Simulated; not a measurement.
Molecular dynamics on a 1×1×1 supercell (4 atoms) of Ga2SbP (ordering on zincblende), relaxed with r2SCAN. Forces come from PBE in a plane-wave code: a Nosé-Hoover thermostat at fixed volume, 300 K, steps of 1.5 fs. Spin polarisation is off, nuclei are classical, and the run is far too short for thermal averages. The structure comes from a prototype and may be hypothetical.

```yaml
crystal:
  lattice:
    - [2.0502117291, 1.1836902937, 6.7118848991]
    - [-2.0502117291, 1.1836902937, 6.7118848991]
    - [0.0, -2.3673805874, 6.7118848991]
  atoms:
    - { symbol: P, position: [0.0003103521, 0.0003103521, 0.0003103521] }
    - { symbol: Sb, position: [0.5004053678, 0.5004053678, 0.5004053678] }
    - { symbol: Ga, position: [0.6319830138, 0.6319830138, 0.6319830138] }
    - { symbol: Ga, position: [0.1173012663, 0.1173012663, 0.1173012663] }
kpoints:
  mp_grid: { grid: [4, 4, 4] }
hamiltonian:
  xc: pbe
scf:
  occupations: { method: fermi_dirac, width: 0.026 }
md:
  ensemble: nvt_nose_hoover
  temperature: 300
  timestep: 1.5
  n_steps: 20
  initial_velocities: maxwell_boltzmann
  seed: 2572
```

Run as `dft run input.yaml --threads 4 --pin off --max-ram 3686MiB --backend cpu --events-out ev --progress --plain --runs-dir out`.

Q: What wall time did it need on 4 threads of Intel(R) Xeon(R) 6975P-C (Granite Rapids), on a shared host, load about 0.4 per core, and how much host memory at the peak?

A: About 21 s, with a peak of 0.53 GiB.

```csv
step,t (fs),T (K),free energy F from step 0 (meV/atom),kinetic energy (meV/atom),largest force (eV/Å)
0,0,300,0.0,29.1,0.15
1,1.5,301,-0.1,29.2,0.16
2,3,301,-0.1,29.2,0.19
3,4.5,298,0.2,28.9,0.23
4,6,293,0.7,28.4,0.28
5,7.5,287,1.3,27.8,0.32
6,9,279,2.0,27.0,0.36
7,10.5,270,2.9,26.2,0.40
8,12,261,3.8,25.3,0.44
9,13.5,250,4.8,24.3,0.47
10,15,239,5.9,23.2,0.51
11,16.5,228,7.0,22.1,0.55
12,18,217,8.1,21.0,0.58
13,19.5,205,9.3,19.9,0.62
14,21,193,10.4,18.8,0.64
15,22.5,183,11.5,17.7,0.67
16,24,172,12.5,16.7,0.69
17,25.5,163,13.5,15.8,0.71
18,27,154,14.3,14.9,0.73
19,28.5,146,15.1,14.1,0.75
20,30,139,15.9,13.4,0.76
```

The temperature goes from 300 K to 139 K in 30 fs. The thermostat hasn't had time to restore it. The atoms start on their lattice sites with kinetic energy alone, so much of it first passes into potential energy. By the last step the atoms have moved 0.07 Å in the root mean square, the drift of the whole cell taken out, 0.09 Å at most.

Positions (Å) and forces (eV/Å) at step 20:
```
P    0.014   0.054  -0.049    -0.343  -0.324   0.194
Sb  -0.035  -0.029  10.082     0.706   0.151   0.242
Ga  -0.029   0.018  12.791     0.339   0.278  -0.316
Ga   0.084   0.009   2.311    -0.702  -0.106  -0.120
```
